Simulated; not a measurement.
Method: DFT PBE, scalar-relativistic, plane waves, PAW. All cells share a 420 eV cutoff and Γ-centred k meshes spaced about 0.3 Å⁻¹ or finer (0.25 for metals, 2π included). No spin polarisation.

Temperature and zero-point effects are left out.

Two forms of Ca3TlRh were relaxed alike.

A.

```yaml
crystal:
  lattice:
    - [4.43477, 0.00000, 0.00000]
    - [-1.67603, 5.67817, 0.00000]
    - [-2.12594, -1.96190, 5.84670]
  atoms:
    - { symbol: Ca, position: [0.29738, 0.92839, 0.19489] }
    - { symbol: Ca, position: [0.70262, 0.07161, 0.80511] }
    - { symbol: Ca, position: [0.00000, 0.50000, 0.50000] }
    - { symbol: Tl, position: [0.50000, 0.50000, 0.00000] }
    - { symbol: Rh, position: [0.00000, 0.00000, 0.50000] }
```

B.

```yaml
crystal:
  lattice:
    - [5.47981, 0.00000, 0.00000]
    - [0.00000, 5.47981, 0.00000]
    - [0.00000, 0.00000, 5.47981]
  atoms:
    - { symbol: Ca, position: [0.50000, 0.00000, 0.00000] }
    - { symbol: Ca, position: [0.00000, 0.50000, 0.00000] }
    - { symbol: Ca, position: [0.00000, 0.00000, 0.50000] }
    - { symbol: Tl, position: [0.50000, 0.50000, 0.50000] }
    - { symbol: Rh, position: [0.00000, 0.00000, 0.00000] }
```

Problem. Which would you expect to be lower, and how large is the difference?

Solution. B is lower, by 12 meV/atom. A has space group P-1 (No. 2), 29.4 Å³/atom and no gap on its mesh; B has the antiperovskite type, space group Pm-3m (No. 221), 32.9 Å³/atom and no gap. Counting all near atoms (those within 1.25 times the shortest distance at each site; a plus sign parts nearer from farther groups; a slash parts the counts of unlike sites), A has Ca 4/2+4, Tl 10, Rh 6 and B has Ca 2, Tl 12+8, Rh 6. The lower one is the more open, so pressure narrows the difference. Both come from trial cells of a structure search, whose lowest cell (P6_3/m, 29.7 Å³/atom) lies 95 meV/atom below the lower of the two.

The k mesh leaves some 4 meV/atom of noise in the energy of each metallic cell. These runs have no spin–orbit coupling, which can matter for Tl. Trial moments fell under 0.15 μB along the way in P-1 and Pm-3m; another start might hold them. Cells relaxed within their symmetry can be saddle points. Some structure types and database cells were kept out of the candidates from the start, so a known form may be missing.

Wall-clock times, where recorded: PBE single point (2 runs, 5 atoms), 24 to 57 s each; PBE cell relaxation (3 runs, 5 to 10 atoms), 42 s to 8 min each. They ran on one thread of Intel Xeon at 2.7 GHz. Launch command: `dft run input.yaml --threads 1 --pin off --max-ram 2560MiB --backend cpu --events-out ev --progress --plain --runs-dir out`. This isn't a like-for-like benchmark. The hosts were shared, and the program was a development build.
